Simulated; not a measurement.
A set of 12 reactions (hydrogenolysis), with CCSD(T)/CBS values in kJ/mol:

| reaction | ΔE |
| --- | --- |
| `F[Si]S` + H₂ → `[SiH]S` + H–F | 134.7 |
| `O[SiH]1C[Te]1` + H₂ → `C1[SiH2][Te]1` + H₂O | 75.4 |
| `[Cl][Mg][Br]` + H₂ → `[MgH][Br]` + HCl | 178.1 |
| `[NH2][GaH][SiH2]O` + H₂ → `[NH2][GaH2]` + `O[SiH3]` | -9.0 |
| `CCCO[SiH3]` + H₂ → `CCO[SiH3]` + CH₄ | -67.6 |
| `[NH2][GaH][SiH3]` + H₂ → `[SiH3][GaH2]` + NH₃ | 43.9 |
| `CCCC(C)CC` + H₂ → `CCCCC` + `CC` | -53.6 |
| `CO[Si]Br` + H₂ → `CO[SiH]` + HBr | 140.9 |
| `OB(O)[Te]C(F)(F)F` + H₂ → `OB(O)[TeH]` + `FC(F)F` | -65.6 |
| `F[SiH](F)[SiH](Cl)Cl` + H₂ → `F[SiH2][SiH](Cl)Cl` + H–F | 123.3 |
| `CO[SiH](F)[O][GeH3]` + H₂ → `CO[SiH2][O][GeH3]` + H–F | 150.5 |
| `[Cl][Al]1[CH2][SiH2]1` + H₂ → `[CH2]1[AlH][SiH2]1` + HCl | 143.5 |

Isolated molecules relaxed with PBE0-D4/def2-TZVP; ΔE leaves out vibrations. CBS: MP2 limit from def2 TZ/QZ plus the TZ coupled-cluster correction, frozen cores. Small cases extrapolate CCSD(T) itself. DFT in def2-TZVPP. B3LYP here is the variant with VWN-RPA as its local correlation; programs differ in this. def2 core potentials past Kr. For Br, Ga, Ge, Mg, Te outer-core shells are correlated without core-valence functions, which leaves a few kJ/mol of doubt a bond. Scalar relativity is left out up to krypton. Each species was taken in one conformer, which may not be the lowest.

Task: Give the mean, mean absolute and largest difference (level minus CCSD(T)/CBS, kJ/mol) for: PBE0-D4, ωB97X-V, ωB97M-V, PBE, r2SCAN, PBE0, B3LYP, HF/def2-TZVPP, MP2/def2-TZVPP, SCS-MP2/def2-TZVPP, CCSD/def2-TZVPP, MP2/def2-QZVPP, SCS-MP2/def2-QZVPP, HF/CBS(def2). (Estimate.)

Result: Computed: 
| level | mean | mean absolute | largest |
| --- | --- | --- | --- |
| PBE0-D4 | -4.1 | 5.2 | -10.6 |
| ωB97X-V | -2.3 | 4.0 | -8.3 |
| ωB97M-V | -0.6 | 4.4 | -8.8 |
| PBE | -4.7 | 6.4 | -14.1 |
| r2SCAN | 2.8 | 5.3 | 8.5 |
| PBE0 | -7.9 | 7.9 | -15.4 |
| B3LYP | -7.0 | 8.0 | -24.8 |
| HF/def2-TZVPP | -17.2 | 17.6 | -44.9 |
| MP2/def2-TZVPP | 2.4 | 3.7 | 6.7 |
| SCS-MP2/def2-TZVPP | -2.1 | 3.6 | -10.3 |
| CCSD/def2-TZVPP | -7.7 | 7.7 | -15.7 |
| MP2/def2-QZVPP | 4.7 | 5.1 | 10.0 |
| SCS-MP2/def2-QZVPP | 0.0 | 3.1 | -8.6 |
| HF/CBS(def2) | -16.6 | 17.8 | -45.0 |

The largest T1 diagnostic in the set is 0.016, for `[SiH]S` (customary mark 0.02).

CCSD(T)/CBS is a level of theory with its own doubt, and the functionals carry their triple-zeta basis error, so these figures describe this set and don't rank the functionals.

Wall-clock times of runs on species here (2 to 23 atoms): PBE0-D4/def2-TZVPP single point (34 runs), 0.05 to 5.5 s each on 2 to 4 threads, plus one NVIDIA H100 GPU for 5 of the runs; CCSD(T)/def2-QZVPP single point (13 runs), 0.15 s to 4.8 min each on 2 to 4 threads, plus one NVIDIA H100 GPU for 2 of the runs; PBE0-D4/def2-TZVP relaxation (34 runs), 0.15 to 63 s each on 2 to 4 threads, plus one NVIDIA H100 GPU for 5 of the runs; PBE0-D4/def2-TZVP vibrational analysis (27 runs), 0.15 s to 2.4 min each on 2 to 4 threads, plus one NVIDIA H100 GPU for one of the runs. They ran on various AMD EPYC, Arm Neoverse and Intel Xeon processors (where recorded). Some hosts and some GPUs were shared, so the times are rough. The program was a development build.
